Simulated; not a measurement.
**TaN/AlN/RuAl: conductance against the thickness of the layer**

Aim: the conductance of TaN/AlN/RuAl junctions as the barrier thickens. The lower electrode is TaN rock salt(001), the upper one RuAl B2(001); the barrier is AlN zinc blende(001) (N and Al faces). In the first transport cell, after relaxation, the nearest pair of electrode and barrier is Ta–N at 2.21 Å, at a slant, at the lower face and Al–Al at 2.85 Å, at a slant, at the upper one. All share a net of side 3.118 Å, which strains the lower electrode by -0.2 %, the upper one by +3.9 % and the barrier by +0.2 %, against typed lattice constants near PBE's. The first steps treat the bulk electrodes alone.

Main program and level: unnamed code; PBE DFT, plane waves, PAW files, in the first sound run; inputs show where later runs differ.

### Step 1. The structure

The structure is tetragonal, space group I4/mmm (No. 139). Conventional cell: a = 3.118 Å, b = 3.118 Å, c = 4.427 Å, α = 90.00°, β = 90.00°, γ = 90.00°. Nearest to N lie 6 Ta at 2.20 to 2.21 Å. Nearest to Ta lie 6 N at 2.20 to 2.21 Å. Farther neighbours and most contacts between anions are not listed.

As a file:

```cif
data_structure
_symmetry_space_group_name_H-M 'I4/mmm'
_symmetry_Int_Tables_number 139
_cell_length_a 3.1180
_cell_length_b 3.1180
_cell_length_c 4.4273
_cell_angle_alpha 90.000
_cell_angle_beta 90.000
_cell_angle_gamma 90.000
_cell_volume 43.04
loop_
_atom_site_label
_atom_site_type_symbol
_atom_site_symmetry_multiplicity
_atom_site_Wyckoff_symbol
_atom_site_fract_x
_atom_site_fract_y
_atom_site_fract_z
_atom_site_occupancy
N1 N 2 a 0.00000 0.00000 0.00000 1
Ta1 Ta 2 b 0.50000 0.50000 0.00000 1
```

### Step 2. The strained electrode, 4 atoms, electrode TaN rock salt(001)

The electrode is held to the junction's net and relaxed along the normal; its spacing is used for the ideal lead layers.

Contents of input.yaml:

```yaml
crystal:
  lattice:
    - [3.118, 0.0, 0.0]
    - [0.0, 3.118, 0.0]
    - [0.0, 0.0, 4.4273374788]
  atoms:
    - { symbol: "N", position: [0.0, 0.0, 0.0] }
    - { symbol: Ta, position: [0.5, 0.5, 0.0] }
    - { symbol: "N", position: [0.5, 0.5, 0.5] }
    - { symbol: Ta, position: [0.0, 0.0, 0.5] }
kpoints:
  mp_grid: { grid: [12, 12, 7] }
scf:
  occupations: { method: fermi_dirac, width: 0.1 }
  max_iter: 150
hamiltonian:
  xc: pbe
relax:
  f_tol: 0.01
  max_steps: 40
  cell: { fix: [a, b, angles] }
```

Launch:

```
$ dft run input.yaml --threads 4 --pin off --max-ram 12288MiB --backend cpu --events-out ev --progress --plain --runs-dir out
```

Numbers of over 12 decimals in the logs are rounded to 6 here.

Log:

```text
Engine: dft, aarch64-unknown-linux-gnu
Pseudopotentials: kind: paw
Pseudopotential: N, paw, valence charge 5, recommended cutoff 420 eV (normal), N.paw
Pseudopotential: Ta, paw, valence charge 13, recommended cutoff 420 eV (normal), Ta.paw
Functional definition: PBE
  parameter kappa = 0.804
  parameter beta = 0.066725
  exchange = pbe_x(kappa = kappa, mu = beta*pi^2/3)
  correlation = pbe_c(beta = beta)
Crystal: 4 atoms, lattice volume = 43.042 Å³
Basis set: ecut = 420 eV, 855 PW (Γ), exchange–correlation on 48×48×60 points (8 copies of the dense FFT grid, shifted against one another)
Bands: 22, of which v1, the nominal top of the filled ones, is band 18 counted from 1 (17 counted from 0)
Symmetry: 32 space group operations
Space group: I4/mmm (ITA 139), of the structure as read, at distance tolerance 3.5e-5 Å
k-points: 112 of 1008
Non-local potential: N, projectors of the file, l = 0: 2, l = 1: 2, l = 2: 1
Non-local potential: Ta, projectors of the file, l = 0: 3, l = 1: 2, l = 2: 2, l = 3: 1
PAW form: soft (Blöchl's): semilocal exchange-correlation on the pseudo side does not see the compensation charge
PAW one-centre angular grid: N, 110 points (default); XC on 64 Gauss nodes
PAW one-centre angular grid: Ta, 590 points (default); XC on 64 Gauss nodes
Initial density: superposition of atomic densities (neutral atoms: chi_scale 0, normalization atom), corrected by the library's trained network
Initial wavefunctions: pseudopotential atomic-orbital guess
Functional: x = pbe(κ = 0.804, μ = 0.219515), c = pbe(β = 0.066725)
SCF iter   1: F=—  HF=-20635.867529 eV  |F-HF|=—  |Δ(HF+E_count)|=         —  Δρ=1.81e-3  dr2=7.55e-4  ethr=1.77e-3  ⟨swp⟩=5.3  Hψ=23364  notcnv=0  defer=3
automatic band count: the SCF goes on with 26 bands, as 22 were too few: the levels above may hold too much charge
preconditioner: auto → Kerker (q_TF=auto, 2.648 Å⁻¹)  [metal: Δε(μ)=0.034 eV  Ē_g=10.933 eV  σ=0.100 eV  W_gap=0.08  n_scr=14 (ndim 8)  ℏωp=25.3 eV  f_vac=0.000  D(μ)=1.75/eV (n_scr^D=14)]
SCF iter   2: F=—  HF=-20635.867426 eV  |F-HF|=—  |Δ(HF+E_count)|=   1.02e-4  Δρ=9.74e-4  dr2=1.70e-4  ethr=2.10e-6  ⟨swp⟩=2.4  Hψ=5690  notcnv=0
SCF iter   3: F=—  HF=-20635.867657 eV  |F-HF|=—  |Δ(HF+E_count)|=   2.31e-4  Δρ=1.75e-4  dr2=9.01e-6  ethr=4.72e-7  ⟨swp⟩=2.0  Hψ=3810  notcnv=0
SCF iter   4: F=—  HF=-20635.867856 eV  |F-HF|=—  |Δ(HF+E_count)|=   1.99e-4  Δρ=5.91e-5  dr2=8.60e-7  ethr=2.50e-8  ⟨swp⟩=2.1  Hψ=4409  notcnv=0
iter 5 did not close the SCF: its close was put off for the readings that it lacked (scf_convergence_deferred on its scf_iter line)
SCF iter   5: F=-20635.867856 eV  HF=-20635.867856 eV  |F-HF|=6.96e-9  |Δ(HF+E_count)|=   3.28e-8  Δρ=6.96e-6  dr2=8.81e-9  ethr=2.39e-9  ⟨swp⟩=2.8  Hψ=5117  notcnv=0
SCF iter   6: F=-20635.867856 eV  HF=-20635.867856 eV  |F-HF|=3.78e-10  |Δ(HF+E_count)|=   7.98e-9  Δρ=1.76e-6  dr2=5.76e-10  ethr=2.45e-11  ⟨swp⟩=2.0  Hψ=8537  notcnv=0
SCF 1 converged in 6 iterations: F = -20635.867856 eV  dr2 = 5.76e-10
  greatest PAW one-centre occupation: 0.999 electrons in one spin orbital (limit 2), on the Ta atom at site 3 (counted from 0), in its partial waves of l = 0
relax step   1: F+E_penalty+E_count = -20635.86785607 eV  Δ(F+E_penalty+E_count) = +0.000e0 eV  max|allowed force component| = 2.206e-30 eV/Å  Δτ_max = 0.0000 Å  P = +0.456 GPa  Ω = 43.042 Å³  fix = [a, b, alpha, beta, gamma]  reactions: a +1.143, b +1.143 GPa  (6 SCF iters, dr2 threshold 1.00e-7 eV, accepted)
Crystal: 4 atoms, lattice volume = 42.983 Å³
Bands: 26, of which v1, the nominal top of the filled ones, is band 18 counted from 1 (17 counted from 0)
Initial density: handed on by an earlier stage of this run
Initial wavefunctions: those handed on with the density
iter 1 solved again at ethr=1.25e-7 eV; its pass at ethr=3.10e-3 eV (dr2=4.48e-5 eV) is discarded
SCF iter   1: F=—  HF=-20635.868004 eV  |F-HF|=—  |Δ(HF+E_count)|=         —  Δρ=4.04e-4  dr2=5.16e-5  ethr=1.25e-7  ⟨swp⟩=2.0  Hψ=13181  notcnv=0
preconditioner: auto → Kerker (q_TF=auto, 2.649 Å⁻¹)  [metal: Δε(μ)=0.019 eV  Ē_g=10.953 eV  σ=0.100 eV  W_gap=0.05  n_scr=14 (ndim 8)  ℏωp=25.3 eV  f_vac=0.000  D(μ)=1.75/eV (n_scr^D=14)]
SCF iter   2: F=—  HF=-20635.868199 eV  |F-HF|=—  |Δ(HF+E_count)|=   1.96e-4  Δρ=2.13e-4  dr2=1.51e-5  ethr=1.25e-7  ⟨swp⟩=2.2  Hψ=3835  notcnv=0
iter 3 did not close the SCF: its close was put off for the readings that it lacked (scf_convergence_deferred on its scf_iter line)
SCF iter   3: F=-20635.868194 eV  HF=-20635.868194 eV  |F-HF|=6.92e-8  |Δ(HF+E_count)|=   5.54e-6  Δρ=2.73e-5  dr2=2.33e-7  ethr=4.21e-8  ⟨swp⟩=2.3  Hψ=3845  notcnv=0
iter 4 did not close the SCF: its close was put off for the readings that it lacked (scf_convergence_deferred on its scf_iter line)
SCF iter   4: F=-20635.868194 eV  HF=-20635.868194 eV  |F-HF|=7.09e-10  |Δ(HF+E_count)|=   3.47e-8  Δρ=4.74e-6  dr2=3.63e-9  ethr=6.47e-10  ⟨swp⟩=2.5  Hψ=4557  notcnv=0
iter 5 did not close the SCF: its close was put off for the readings that it lacked (scf_convergence_deferred on its scf_iter line)
SCF iter   5: F=-20635.868194 eV  HF=-20635.868194 eV  |F-HF|=2.91e-11  |Δ(HF+E_count)|=  9.53e-10  Δρ=7.91e-7  dr2=1.64e-10  ethr=1.01e-11  ⟨swp⟩=1.5  Hψ=3351  notcnv=0
SCF iter   6: F=-20635.868194 eV  HF=-20635.868194 eV  |F-HF|=3.64e-12  |Δ(HF+E_count)|=  2.91e-11  Δρ=1.44e-7  dr2=4.79e-12  ethr=1.00e-12  ⟨swp⟩=1.0  Hψ=6284  notcnv=0
SCF 2 converged in 6 iterations: F = -20635.868194 eV  dr2 = 4.79e-12
relax step   2: F+E_penalty+E_count = -20635.86819391 eV  Δ(F+E_penalty+E_count) = -3.378e-4 eV  max|allowed force component| = 5.300e-30 eV/Å  Δτ_max = 0.0000 Å  P = +0.913 GPa  Ω = 42.983 Å³  energy of the carried Pulay correction = +1.840e-4 eV  fix = [a, b, alpha, beta, gamma]  reactions: a +1.325, b +1.325 GPa  (6 SCF iters, dr2 threshold 4.00e-7 eV, accepted)
Crystal: 4 atoms, lattice volume = 42.988 Å³
iter 1 solved again at ethr=1.41e-9 eV; its pass at ethr=3.10e-3 eV (dr2=5.06e-7 eV) is discarded
SCF iter   1: F=—  HF=-20635.867972 eV  |F-HF|=—  |Δ(HF+E_count)|=         —  Δρ=4.30e-5  dr2=5.43e-7  ethr=1.41e-9  ⟨swp⟩=2.0  Hψ=13178  notcnv=0
preconditioner: auto → Kerker (q_TF=auto, 2.649 Å⁻¹)  [metal: Δε(μ)=0.021 eV  Ē_g=10.951 eV  σ=0.100 eV  W_gap=0.05  n_scr=14 (ndim 8)  ℏωp=25.3 eV  f_vac=0.000  D(μ)=1.75/eV (n_scr^D=14)]
SCF iter   2: F=—  HF=-20635.868179 eV  |F-HF|=—  |Δ(HF+E_count)|=   2.07e-4  Δρ=1.76e-5  dr2=1.06e-7  ethr=1.41e-9  ⟨swp⟩=2.0  Hψ=4979  notcnv=0
iter 3 did not close the SCF: its close was put off for the readings that it lacked (scf_convergence_deferred on its scf_iter line)
SCF iter   3: F=-20635.868179 eV  HF=-20635.868179 eV  |F-HF|=5.59e-9  |Δ(HF+E_count)|=   3.43e-8  Δρ=4.96e-6  dr2=9.85e-9  ethr=2.94e-10  ⟨swp⟩=2.2  Hψ=3807  notcnv=0
iter 4 did not close the SCF: its close was put off for the readings that it lacked (scf_convergence_deferred on its scf_iter line)
SCF iter   4: F=-20635.868179 eV  HF=-20635.868179 eV  |F-HF|=3.64e-11  |Δ(HF+E_count)|=   3.43e-9  Δρ=9.75e-7  dr2=1.47e-10  ethr=2.74e-11  ⟨swp⟩=2.7  Hψ=4697  notcnv=0
iter 5 did not close the SCF: its close was put off for the readings that it lacked (scf_convergence_deferred on its scf_iter line)
SCF iter   5: F=-20635.868179 eV  HF=-20635.868179 eV  |F-HF|=1.82e-11  |Δ(HF+E_count)|=  6.91e-11  Δρ=1.18e-7  dr2=2.59e-12  ethr=1.00e-12  ⟨swp⟩=1.1  Hψ=3043  notcnv=0
SCF iter   6: F=-20635.868179 eV  HF=-20635.868179 eV  |F-HF|=1.09e-11  |Δ(HF+E_count)|=    0.00e0  Δρ=3.25e-8  dr2=2.85e-13  ethr=1.00e-12  ⟨swp⟩=1.0  Hψ=6274  notcnv=0
SCF 3 converged in 6 iterations: F = -20635.868179 eV  dr2 = 2.85e-13
relax step   3: F+E_penalty+E_count = -20635.86817892 eV  Δ(F+E_penalty+E_count) = +1.498e-5 eV  max|allowed force component| = 1.755e-29 eV/Å  Δτ_max = 0.0000 Å  P = +0.872 GPa  Ω = 42.988 Å³  energy of the carried Pulay correction = +1.676e-4 eV  fix = [a, b, alpha, beta, gamma]  reactions: a +1.309, b +1.309 GPa  (6 SCF iters, dr2 threshold 2.02e-8 eV, accepted)
Initial wavefunctions: pseudopotential atomic-orbital guess (no wavefunctions were taken with the density)
iter 1 solved again at ethr=3.40e-8 eV; its pass at ethr=3.10e-3 eV (dr2=1.23e-5 eV) is discarded
SCF iter   1: F=—  HF=-20635.867827 eV  |F-HF|=—  |Δ(HF+E_count)|=         —  Δρ=1.69e-5  dr2=3.95e-8  ethr=3.40e-8  ⟨swp⟩=3.3  Hψ=20142  notcnv=0
SCF iter   2: F=—  HF=-20635.868035 eV  |F-HF|=—  |Δ(HF+E_count)|=   2.07e-4  Δρ=6.04e-6  dr2=5.11e-9  ethr=1.10e-10  ⟨swp⟩=3.0  Hψ=5634  notcnv=0
SCF iter   3: F=—  HF=-20635.868035 eV  |F-HF|=—  |Δ(HF+E_count)|=   1.59e-9  Δρ=4.00e-6  dr2=2.22e-9  ethr=1.42e-11  ⟨swp⟩=1.0  Hψ=2912  notcnv=0
iter 4 did not close the SCF: its close was put off for the readings that it lacked (scf_convergence_deferred on its scf_iter line)
SCF iter   4: F=-20635.868035 eV  HF=-20635.868035 eV  |F-HF|=7.28e-12  |Δ(HF+E_count)|=   1.23e-9  Δρ=1.92e-7  dr2=6.36e-12  ethr=6.16e-12  ⟨swp⟩=2.5  Hψ=4196  notcnv=0
iter 5 did not close the SCF: its close was put off for the readings that it lacked (scf_convergence_deferred on its scf_iter line)
SCF iter   5: F=-20635.868035 eV  HF=-20635.868035 eV  |F-HF|=0.00e0  |Δ(HF+E_count)|=  7.28e-12  Δρ=2.97e-8  dr2=2.99e-13  ethr=1.00e-12  ⟨swp⟩=1.0  Hψ=2912  notcnv=0
iter 6 did not close the SCF: its close was put off for the readings that it lacked (scf_convergence_deferred on its scf_iter line)
SCF iter   6: F=-20635.868035 eV  HF=-20635.868035 eV  |F-HF|=0.00e0  |Δ(HF+E_count)|=    0.00e0  Δρ=1.74e-8  dr2=7.00e-14  ethr=1.00e-12  ⟨swp⟩=1.0  Hψ=2912  notcnv=0
iter 7 did not close the SCF: its close was put off for the readings that it lacked (scf_convergence_deferred on its scf_iter line)
SCF iter   7: F=-20635.868035 eV  HF=-20635.868035 eV  |F-HF|=1.46e-11  |Δ(HF+E_count)|=  1.09e-11  Δρ=9.18e-9  dr2=1.58e-14  ethr=1.00e-12  ⟨swp⟩=1.0  Hψ=2912  notcnv=0
SCF iter   8: F=-20635.868035 eV  HF=-20635.868035 eV  |F-HF|=0.00e0  |Δ(HF+E_count)|=  1.82e-11  Δρ=4.06e-9  dr2=2.95e-15  ethr=1.00e-12  ⟨swp⟩=1.1  Hψ=6282  notcnv=0
SCF 4 converged in 8 iterations: F = -20635.868035 eV  dr2 = 2.95e-15
relax step   4: F+E_penalty+E_count = -20635.86803472 eV  Δ(F+E_penalty+E_count) = +1.442e-4 eV  max|allowed force component| = 3.363e-29 eV/Å  Δτ_max = 0.0000 Å  P = +0.867 GPa  Ω = 42.988 Å³  fix = [a, b, alpha, beta, gamma]  reactions: a +1.305, b +1.305 GPa  stress off target by 1.05e-2 GPa on what of the cell is left free  SCF on the basis re-selected at this cell (its energy is not comparable with the rows above)  (8 SCF iters)
basis re-selected at this cell: Δ(F+E_penalty+E_count) = +1.442e-4 eV, ΔP = -0.006 GPa vs the last step (what re-selecting the basis moved, of the pressure what is left beyond the Pulay correction that the steps carried, after the strain that the cell walked since its last selection, with what the two solves' SCF thresholds leave and, on support functions, any second-order correction that the steps lacked; it is no m [...]
SCF converged after 8 iterations
Free energy (F): -20635.868035 eV
Harris-Foulkes:  -20635.868035 eV  (|F-HF|=0.00e0)
Internal energy: -20635.812181 eV  (E = F + TS)
E sigma→0 (E₀):  -20635.840108 eV
Entropy (-TS):   -0.055854 eV (-13.963 meV/atom)
Fermi energy:    21.431862 eV
--- Per-component energies (eV) ---
  E_band       = -96.446938
  E_kinetic    = 1001.218077
  E_local      = -1181.053176  (includes V_loc(G=0)·N_el)
  E_nonlocal   = 119.717038
  E_hartree    = 396.956336
  E_xc         = -560.025304
  E_vxc        = -564.994375  (∫ρ·V_xc dr)
  E_paw        = -17048.510679  (= ΣΔE_a)
  E_vpaw       = -265.247482  (= ΣTr[D̂ρ^β])
  E_aug_tail   = 0.000309  (compensation charges beyond the density's cutoff)
  E_ewald      = -3364.114781
  E_smearing   = -0.055854  (= −TS)
  E_closure    = 0.000000  (closes the sum)
  Σ components = -20635.868035   (vs F -20635.868035, Δ=0.00e0)
--- Forces (eV/Å), atoms counted from 1 ---
  atom   1  N     -0.00000000     0.00000000    -0.00000000
  atom   2  Ta     0.00000000    -0.00000000    -0.00000000
  atom   3  N     -0.00000000    -0.00000000    -0.00000000
  atom   4  Ta     0.00000000     0.00000000    -0.00000000
  max |Σ_I F_I| component: 8.95e-29 eV/Å
--- Stress (GPa, compression-positive) ---
        1.305209       0.000000       0.000000
        0.000000       1.305209       0.000000
        0.000000       0.000000      -0.010507
  P = ⅓ Tr σ = 0.8666 GPa (8.666 kbar)
--- Relaxed structure (3 steps of the walk, 3 accepted, 1 SCFs on fresh bases) ---
  F+E_penalty+E_count = -20635.86803472 eV   max|allowed force component| = 3.363e-29 eV/Å   (the final SCF, on the basis selected at the relaxed cell)
  cell:  # Å, volume = 42.9882 Å³
    - [3.118, 0, 0.0]
    - [0, 3.118, 0.0]
    - [0.0, 0.0, 4.421775]
  atoms:
    - { symbol: N, position: [0, 0, 0.0] }
    - { symbol: Ta, position: [0.500000, 0.500000, 0.0] }
    - { symbol: N, position: [0.500000, 0.500000, 0.5] }
    - { symbol: Ta, position: [0, 0, 0.5] }
```

It took 5.5 s on 4 threads of Arm Neoverse V2, shared host; peak memory 0.4 GiB; 20 s of CPU time.

Relaxation path:

```csv
step,energy less that of the first step (eV),largest force component (eV/Å),pressure (GPa),volume (Å³)
1,0.0000,0.0000,0.46,43.04
2,-0.0003,0.0000,0.91,42.98
3,-0.0003,0.0000,0.87,42.99
4*,-0.0002,0.0000,0.87,42.99
```

Relaxation steps marked * repeat the geometry before them on a plane-wave basis chosen anew for their cell, so energy and pressure can jump there.

Forces are held to the 32 operations that the run works with; a distortion that breaks them can't arise in this run.

```csv
cell as run,before,after,change
a (Å),3.118,3.118,+0.0 %
b (Å),3.118,3.118,+0.0 %
c (Å),4.427,4.422,-0.1 %
volume (Å³/atom),10.76,10.75,-0.1 %
```

The relaxed structure:

```xyz
4
Lattice="3.1180 0.0000 0.0000 0.0000 3.1180 0.0000 0.0000 0.0000 4.4218" Properties=species:S:1:pos:R:3 pbc="T T T"
N     0.0000    0.0000    0.0000
Ta    1.5590    1.5590    0.0000
N     1.5590    1.5590    2.2109
Ta    0.0000    0.0000    2.2109
```

This step gave:

| Quantity | Value |
| --- | --- |
| free energy | -20635.8680 eV |
| Fermi energy | 21.43 eV |
| pressure | 0.8666 GPa |

[end of part 1 of 7]

[Logs are printed without paths, hosts, clocks, repeated set-up lines and the standing remarks that a program may print on its own settings, such as how far it seeks lower states.]

[Hosts, paths, dates, database ids (printed as entryN), source tags and the programs' standing remarks are cut or masked in the printed files.]
